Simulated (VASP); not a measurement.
# TiB (Cmcm) in VASP: further runs

One crystal, TiB, is run at these levels: PBEsol; tasks: relaxation of cell and atoms.

Program: VASP 6.6.1. These are calculated values, not measurements. Logs are shortened: lines on timing, memory, paths and dates and some standing lists are left out, and cuts for length are marked.

**1. Starting point**

The structure is orthorhombic, space group Cmcm (No. 63). The conventional cell has a = 3.134 Å, b = 8.239 Å, c = 3.043 Å, α = 90.00°, β = 90.00°, γ = 90.00°. Ti (site symmetry m2m) has 7 B at 2.29 to 2.39 Å as nearest neighbours. B (site symmetry m2m) has 2 B at 1.84 Å as nearest neighbours.

The cell was built by a generator and needn't be a form met in nature.

**2. Relaxation of cell and atoms, PBEsol**

The input, INCAR:

```
ALGO = Normal ; EDIFF = 1E-6
EDIFFG = -0.01 ; ENCUT = 600
GGA = PS ; IBRION = 2
ISIF = 3 ; ISMEAR = 0
LASPH = True ; LCHARG = False
LREAL = False ; LWAVE = False
NELM = 80 ; NSW = 90
PREC = Accurate ; SIGMA = 0.03
```

The input, KPOINTS:

```
k-points
0
Gamma
  10 10 10
```

The input, POSCAR:

```
TiB
1.0
    1.5667808900     -4.1193502600      0.0000000000
    1.5667808900      4.1193502600      0.0000000000
    0.0000000000      0.0000000000      3.0431863100
Ti B
2 2
Direct
    0.8525000000      0.1475000000      0.7500000000
    0.1475000000      0.8525000000      0.2500000000
    0.5624300000      0.4375700000      0.7500000000
    0.4375700000      0.5624300000      0.2500000000
```

Potentials or basis: VASP PAW PBE potentials, release 64 (Ti_sv, B).

Command:

```
cat potpaw_PBE.64/Ti_sv/POTCAR potpaw_PBE.64/B/POTCAR > POTCAR
mpirun -np 1 vasp_std > vasp.out
```

OUTCAR:

```text
EDIFF = 1E-6
   EDIFFG = -0.01
   ENCUT = 600
   GGA = PS
   IBRION = 2
   ISIF = 3
   ISMEAR = 0
   LASPH = True
   LREAL = False
   NELM = 80
   NSW = 90
   PREC = Accurate

 ion  position               nearest neighbor table
   1  0.852  0.148  0.750-   4 2.29   4 2.29   4 2.29   4 2.29   3 2.33   3 2.33   3 2.39   2 2.76
                             2 2.76   2 2.76   2 2.76   2 2.87   2 2.87
   2  0.148  0.852  0.250-   3 2.29   3 2.29   3 2.29   3 2.29   4 2.33   4 2.33   4 2.39   1 2.76
                             1 2.76   1 2.76   1 2.76   1 2.87   1 2.87
   3  0.562  0.438  0.750-   4 1.84   4 1.84   2 2.29   2 2.29   2 2.29   2 2.29   1 2.33   1 2.33
                             1 2.39
   4  0.438  0.562  0.250-   3 1.84   3 1.84   1 2.29   1 2.29   1 2.29   1 2.29   2 2.33   2 2.33
                             2 2.39

  LATTYP: Found a base centered orthorhombic cell.
 ALAT       =     3.1335617800
 B/A-ratio  =     2.6291808167
 C/A-ratio  =     0.9711588677

  Lattice vectors:

 A1 = (   1.5667808900,  -4.1193502600,   0.0000000000)
 A2 = (   1.5667808900,   4.1193502600,   0.0000000000)
 A3 = (   0.0000000000,   0.0000000000,   3.0431863100)

Analysis of symmetry for initial positions (statically):
=====================================================================
 Subroutine PRICEL returns:
 Original cell was already a primitive cell.

 Routine SETGRP: Setting up the symmetry group for a
 base centered orthorhombic supercell.

 Subroutine GETGRP returns: Found  8 space group operations
 (whereof  4 operations were pure point group operations)
 out of a pool of  8 trial point group operations.

The static configuration has the point symmetry C_2h.
 The point group associated with its full space group is D_2h.

Analysis of symmetry for dynamics (positions and initial velocities):
=====================================================================
 Subroutine PRICEL returns:
 Original cell was already a primitive cell.

 Routine SETGRP: Setting up the symmetry group for a
 base centered orthorhombic supercell.

 Subroutine GETGRP returns: Found  8 space group operations
 (whereof  4 operations were pure point group operations)
 out of a pool of  8 trial point group operations.

The dynamic configuration has the point symmetry C_2h.
 The point group associated with its full space group is D_2h.

 Subroutine INISYM returns: Found  8 space group operations
 (whereof  4 operations are pure point group operations),
 and found     1 'primitive' translations

----------------------------------------------------------------------------------------

                                     Primitive cell

  volume of cell :      39.2822

  direct lattice vectors                    reciprocal lattice vectors
     1.566780890 -4.119350260  0.000000000     0.319125669 -0.121378365  0.000000000
     1.566780890  4.119350260  0.000000000     0.319125669  0.121378365  0.000000000
     0.000000000  0.000000000  3.043186310     0.000000000  0.000000000  0.328602950

  length of vectors
     4.407249587  4.407249587  3.043186310     0.341429202  0.341429202  0.328602950

  position of ions in fractional coordinates (direct lattice)
     0.852500000  0.147500000  0.750000000
     0.147500000  0.852500000  0.250000000
     0.562430000  0.437570000  0.750000000
     0.437570000  0.562430000  0.250000000

  ion indices of the primitive-cell ions
   primitive index   ion index
                 1           1
                 2           2
                 3           3
                 4           4

----------------------------------------------------------------------------------------

 KPOINTS: k-points

Automatic generation of k-mesh.
 Grid dimensions read from file:
 generate k-points for:   10   10   10

 Generating k-lattice:

  Cartesian coordinates                     Fractional coordinates (reciprocal lattice)
     0.031912567 -0.012137837  0.000000000     0.100000000  0.000000000  0.000000000
     0.031912567  0.012137837  0.000000000     0.000000000  0.100000000  0.000000000
     0.000000000  0.000000000  0.032860295     0.000000000  0.000000000  0.100000000

  Length of vectors
     0.034142920  0.034142920  0.032860295

  Shift w.r.t. Gamma in fractional coordinates (k-lattice)
     0.000000000  0.000000000  0.000000000

 Subroutine IBZKPT returns following result:
 ===========================================

 Found    186 irreducible k-points:

 Following reciprocal coordinates:
            Coordinates               Weight
  0.000000  0.000000  0.000000      1.000000
  0.100000 -0.000000  0.000000      4.000000
  0.200000 -0.000000  0.000000      4.000000
  0.300000 -0.000000  0.000000      4.000000
  0.400000 -0.000000  0.000000      4.000000
  0.500000  0.000000  0.000000      2.000000
[... 16 lines left out ...]
  0.300000  0.300000  0.000000      2.000000
  0.400000  0.300000  0.000000      4.000000
 [... further k-points ...]
   k-points           NKPTS =    186   k-points in BZ     NKDIM =    186   number of bands    NBANDS=     19
   number of dos      NEDOS =    301   number of ions     NIONS =      4
   total plane-waves  NPLWV =  31104
   dimension x,y,z NGX =    36 NGY =   36 NGZ =   24
   dimension x,y,z NGXF=    72 NGYF=   72 NGZF=   48
   ions per type =               2   2
   NGX,Y,Z   is equivalent  to a cutoff of  13.58, 13.58, 13.11 a.u.
   NGXF,Y,Z  is equivalent  to a cutoff of  27.16, 27.16, 26.22 a.u.
 SYSTEM =  unknown system
   PREC   = accura    normal or accurate (medium, high low for compatibility)
   ISTART =      0    job   : 0-new  1-cont  2-samecut
   ICHARG =      2    charge: 1-file 2-atom 10-const
   ISPIN  =      1    spin polarized calculation?
   LNONCOLLINEAR =      F non collinear calculations
   LSORBIT =      F    spin-orbit coupling
   LASPH  =      T    aspherical Exc in radial PAW
   ENCUT  =  600.0 eV  44.10 Ry    6.64 a.u.   8.80  8.80  6.08*2*pi/ulx,y,z
   NELM   =     80;   NELMIN=  2; NELMDL= -5     # of ELM steps
   EDIFF  = 0.1E-05   stopping-criterion for ELM
   LREAL  =      F    real-space projection
   EDIFFG = -.1E-01   stopping-criterion for IOM
   NSW    =     90    number of steps for IOM
   IBRION =      2    ionic relax: 0-MD 1-quasi-New 2-CG
   NFREE  =      1    steps in history (QN), initial steepest desc. (CG)
   ISIF   =      3    stress and relaxation
   ISYM   =      2    0-nonsym 1-usesym 2-fastsym
   POTIM  = 0.5000    time-step for ionic-motion
   TEBEG  =    0.0;   TEEND  =   0.0 temperature during run
   PSTRESS=    0.0 pullay stress
   NELECT =      30.0000    total number of electrons
   NUPDOWN=      -1.0000    fix difference up-down
   EMIN   =  10.00;   EMAX   =-10.00  energy-range for DOS
   EFERMI =   0.00;   METHOD = LEGACY
   ISMEAR =     0;   SIGMA  =   0.03  broadening in eV -4-tet -1-fermi 0-gaus
   EFERMI_NEDOS =   21; number of points for ismear=-14 and -15
   IALGO  =     38    algorithm
   IMIX   =      4    mixing-type and parameters
     AMIX     =   0.40;   BMIX     =  1.00
     AMIX_MAG =   1.60;   BMIX_MAG =  1.00
  volume/ion in A,a.u.               =       9.82        66.27
  Fermi-wavevector in a.u.,A,eV,Ry     =   1.496408  2.827801 30.466675  2.239237
  Thomas-Fermi vector in A             =   2.608428
   LORBIT       =      0    0 simple, 1 ext, 2 COOP (PROOUT), +10 PAW based schemes
   GGA     = PS    functional components
   LHFCALC =     F    Hartree Fock is set to
   AEXX    =    0.0000 exact exchange contribution
   IVDW    =     0    specifies the selected vdW correction
   LEPSILON=     F    determine dielectric tensor
   LRPA    =     F    only Hartree local field effects (RPA)
 conjugate gradient relaxation of ions
 non-spin polarized calculation
 Gauss-broadening in eV      SIGMA  =   0.03
  energy-cutoff  :      600.00
  volume of cell :       39.28
 maximum number of plane-waves:      1330
   NGX = 17   NGY = 17   NGZ = 13

--------------------------------------- Ionic step        1  -------------------------------------------

 number of electron      30.0000003 magnetization

 Free energy of the ion-electron system (eV)
  ---------------------------------------------------
  ext. energy  EPLUGINS =         0.00000000
  ---------------------------------------------------
  free energy    TOTEN  =       -34.13406151 eV

  energy without entropy =      -34.13297015  energy(sigma->0) =      -34.13351583

------------------------ aborting loop because EDIFF is reached ----------------------------------------

  FORCE on cell =-STRESS in cart. coord.  units (eV):
  Direction    XX          YY          ZZ          XY          YZ          ZX
  --------------------------------------------------------------------------------------
  -------------------------------------------------------------------------------------
  Total        4.7687695      3.4533332      1.1166559      0.0000000     -0.0000000      0.0000000
  in kB      194.5007977    140.8489254     45.5443421      0.0000000     -0.0000000      0.0000000
  external PRESSURE =     126.9646884 kB  Pullay stress =       0.0000000 kB
[... 95 lines left out ...]
  FREE ENERGIE OF THE ION-ELECTRON SYSTEM (eV)
  ---------------------------------------------------
  free  energy   TOTEN  =       -34.2702056041 eV

  energy  without entropy=      -34.2690564215  energy(sigma->0) =      -34.26963101

[... ionic steps 4 to 7 ...]

--------------------------------------- Ionic step        8  -------------------------------------------

 number of electron      30.0000004 magnetization

------------------------ aborting loop because EDIFF is reached ----------------------------------------
[... 71 lines left out ...]
--------------------------------------- Ionic step       10  -------------------------------------------

 number of electron      30.0000004 magnetization

 Free energy of the ion-electron system (eV)
  ---------------------------------------------------
  ext. energy  EPLUGINS =         0.00000000
  ---------------------------------------------------
  free energy    TOTEN  =       -34.28667360 eV

  energy without entropy =      -34.28559758  energy(sigma->0) =      -34.28613559

 E-fermi :   8.8583     XC(G=0): -12.6085

 val. band max:        8.8449947826   @ k =   0.2000  -0.0000   0.2000
 cond. band min:       8.8653104031   @ k =   0.2000   0.2000   0.2000
 fundamental gap:      0.0203156205
 Fermi energy:         8.8583432965

 k-point     1 :       0.0000    0.0000    0.0000
  band No.  band energies     occupation
      1     -47.1319      2.00000
      2     -46.9726      2.00000
      3     -23.7469      2.00000
      4     -23.4886      2.00000
      5     -23.4011      2.00000
      6     -23.3396      2.00000
[... 505 lines left out ...]
      6     -23.2746      2.00000
[... 11 lines left out ...]
     18      11.2512      0.00000
     19      11.5252      0.00000

 [... further k-points ...]

------------------------ aborting loop because EDIFF is reached ----------------------------------------

  FORCE on cell =-STRESS in cart. coord.  units (eV):
  Direction    XX          YY          ZZ          XY          YZ          ZX
  --------------------------------------------------------------------------------------
  -------------------------------------------------------------------------------------
  Total        0.0080031      0.0335471     -0.0060096      0.0000000     -0.0000000      0.0000000
  in kB        0.3086338      1.2937162     -0.2317568      0.0000000     -0.0000000      0.0000000
  external PRESSURE =       0.4568644 kB  Pullay stress =       0.0000000 kB
[... 19 lines left out ...]
  FREE ENERGIE OF THE ION-ELECTRON SYSTEM (eV)
  ---------------------------------------------------
  free  energy   TOTEN  =       -34.2866735957 eV

  energy  without entropy=      -34.2855975847  energy(sigma->0) =      -34.28613559

 reached required accuracy - stopping structural energy minimisation
```

It took 12 min on 1 thread of Intel Xeon Platinum 8259CL at 2.50GHz (Skylake/Cascade Lake), shared host; peak memory 0.31 GiB.

What came out:

* Free energy: -34.2867 eV
* Relaxed volume: 10.39 Å³/atom
* Relaxed cell: a = 4.508 Å, b = 4.508 Å, c = 3.037 Å, α = 90.00°, β = 90.00°, γ = 137.69°
* Space group after relaxing (to 0.05 Å): Cmcm (No. 63)
* Energy gained by relaxing: 38.2 meV/atom
* Ionic steps: 10
* Pressure after relaxing: 0.0 GPa
* Largest force after relaxing: 0.005 eV/Å
* Band gap on the k mesh: none (metal or under the smearing width)

Forces in eV/Å, atoms in the order of the input:
```
Ti   0.000  0.005  0.000
Ti   0.000 -0.005  0.000
B    0.000  0.000  0.000
B    0.000  0.000  0.000
```

The path:
```
step  energy change (eV)  largest force (eV/Å)  pressure (GPa)  volume (Å³)
   1              0.0000                0.6040           12.70        39.28
   2             -0.0689                0.2039          -10.90        43.85
   3             -0.1361                0.3246           -2.29        41.87
   4             -0.1517                0.0739            0.69        41.45
   5             -0.1525                0.0298            0.14        41.52
   6             -0.1525                0.0347            0.12        41.53
   7             -0.1526                0.0072           -0.06        41.57
   8             -0.1526                0.0128           -0.12        41.56
   9             -0.1526                0.0076            0.07        41.54
  10             -0.1526                0.0048            0.05        41.55
```

Final structure:
```
Ti B
1.0
     1.62713   -4.20437    0.00000
     1.62713    4.20437    0.00000
     0.00000    0.00000    3.03651
Ti B
2 2
Direct
  0.85623 0.14377 0.75000
  0.14377 0.85623 0.25000
  0.55902 0.44098 0.75000
  0.44098 0.55902 0.25000
```

Caveat: the PAW data sets were made with another functional, which shifts forces and pressure a little.

**3. Relaxation of cell and atoms, PBEsol**

This run uses another cell than the first one, of 10.39 Å³/atom, 1.058 times its volume.

INCAR, as its differences from that of step 2:

```diff
@@ -1,3 +1,3 @@
-ALGO = Normal ; EDIFF = 1E-6
-EDIFFG = -0.01 ; ENCUT = 600
+ALGO = Normal ; EDIFF = 1E-7
+EDIFFG = -0.005 ; ENCUT = 600
 GGA = PS ; IBRION = 2
```

KPOINTS is that of step 2.

The input, POSCAR:

```
TiB                                     
1.0
    1.6271266953     -4.2043668295     -0.0000000000
    1.6271266953      4.2043668295      0.0000000000
    0.0000000000     -0.0000000000      3.0365085393
  Ti              B             
     2     2
Direct
     0.8562328566949334    0.1437671433050665    0.7500000000000000
     0.1437671433050665    0.8562328566949334    0.2500000000000000
     0.5590151689526179    0.4409848310473821    0.7500000000000000
     0.4409848310473821    0.5590151689526179    0.2500000000000000
```

Potentials or basis: VASP PAW PBE potentials, release 64 (Ti_sv, B).

Command:

```
cat potpaw_PBE.64/Ti_sv/POTCAR potpaw_PBE.64/B/POTCAR > POTCAR
mpirun -np 1 vasp_std > vasp.out
```

It took 3.4 min on 1 thread of Intel Xeon Platinum 8259CL at 2.50GHz (Skylake/Cascade Lake), shared host; peak memory 0.3 GiB.

Results (log left out):

| Quantity | Value |
| --- | --- |
| Free energy | -34.2882 eV |
| Relaxed volume | 10.39 Å³/atom |
| Relaxed cell | a = 4.510 Å, b = 4.510 Å, c = 3.036 Å, α = 90.00°, β = 90.00°, γ = 137.70° |
| Space group after relaxing (to 0.05 Å) | Cmcm (No. 63) |
| Energy gained by relaxing | 0.0 meV/atom |
| Ionic steps | 2 |
| Pressure after relaxing | 0.0 GPa |
| Largest force after relaxing | 0.004 eV/Å |
| Band gap on the k mesh | none (metal or under the smearing width) |

Forces on the atoms (eV/Å):
```
Ti   0.000 -0.001  0.000
Ti   0.000  0.001  0.000
B    0.000  0.004  0.000
B    0.000 -0.004  0.000
```

Final structure:
```yaml
crystal:
  lattice:
    - [1.62715, -4.20575, 0.00000]
    - [1.62715, 4.20575, 0.00000]
    - [0.00000, 0.00000, 3.03604]
  atoms:
    - { symbol: Ti, position: [0.85621, 0.14379, 0.75000] }
    - { symbol: Ti, position: [0.14379, 0.85621, 0.25000] }
    - { symbol: B, position: [0.55901, 0.44099, 0.75000] }
    - { symbol: B, position: [0.44099, 0.55901, 0.25000] }
```

Levels at points of the mesh, in eV from the Fermi level:
```tsv
k point	band 12	band 13	band 14	band 15	band 16	band 17	band 18	band 19
(0.00, 0.00, 0.00)	-2.11	-1.56	-1.43	0.37	1.31	1.84	2.27	2.87
(0.50, 0.00, 0.00)	-2.71	-2.31	-1.06	0.55	0.56	1.88	2.36	2.76
(0.50, 0.50, 0.00)	-1.72	-1.69	-1.38	-0.10	1.86	2.38	2.63	2.94
(0.00, 0.00, 0.50)	-2.40	-1.81	-1.81	-0.74	-0.74	3.34	3.34	3.82
(0.50, 0.00, 0.50)	-3.04	-2.22	-2.22	-0.31	-0.31	3.25	3.25	3.84
(0.50, 0.50, 0.50)	-3.08	-0.96	-0.96	0.20	0.20	1.46	1.46	2.41
```

Caveat: the PAW data sets were made with another functional, which shifts forces and pressure a little.
